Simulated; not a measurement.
Level of theory: DFT PBE, scalar-relativistic, plane waves, PAW. All cells share a 420 eV cutoff and Γ-centred k meshes spaced at most about 0.3 Å⁻¹ (about 0.25 or finer for metals, 2π included). No spin polarisation in the final relaxations.

All energies are static (0 K, no zero-point motion).

Compare these two cells of SnS3, each relaxed at this level.

A.

```xyz
4
Lattice="4.7207 0.0000 0.0000 0.0000 4.7207 0.0000 0.0000 0.0000 3.4243" Properties=species:S:1:pos:R:3 pbc="T T T"
Sn    0.0000    0.0000    0.0000
S     0.0000    2.3604    1.7122
S     2.3604    0.0000    1.7122
S     2.3604    2.3604    0.0000
```

B.

```xyz
4
Lattice="-1.8365 1.8365 6.4992 1.8365 -1.8365 6.4992 1.8365 1.8365 -6.4992" Properties=species:S:1:pos:R:3 pbc="T T T"
Sn    0.0000    0.0000    0.0000
S     0.0000    1.8365    3.2496
S     1.8365    0.0000    3.2496
S     0.0000    0.0000    6.4992
```

**Question.** Which would you expect to be lower, and how large is the difference?

**Answer.** B is lower, by 240 meV/atom. A has Sn and S ordered on bcc sites, space group P4/mmm (No. 123), 19.1 Å³/atom and no gap on its mesh; B has space group I4/mmm (No. 139), 21.9 Å³/atom and no gap. Counting S atoms around Sn (those within 1.25 times the shortest such distance or 1.15 times the sum of covalent radii, 1.27 where that leaves under three; a plus sign parts nearer from farther groups; the shortest distance is added where it exceeds 1.18 times the sum of covalent radii), A has Sn 8+4 from 2.9 Å and B has Sn 4. Even the lower one lies +0.26 eV/atom against the reference forms of the elements (uncorrected), so neither is stable at this level. Both come from invented guesses.

No dispersion correction is applied, so the spacing and binding between layers, chains or molecules are poorly described (I4/mmm), and this can change margins and order among such cells. Cells relaxed within their symmetry can be saddle points.

Of two of the runs behind this (PBE cell relaxation; inputs of 4 atoms), the shorter took 2.1 min of wall time and the longer 6.3 min, on one thread of Intel Xeon at 2.5 GHz (Skylake/Cascade Lake). Launch command: `dft run input.yaml --threads 1 --pin off --max-ram 2560MiB --backend cpu --events-out ev --progress --plain --runs-dir out`. The hosts were shared, so the times are rough. The program was a development build.
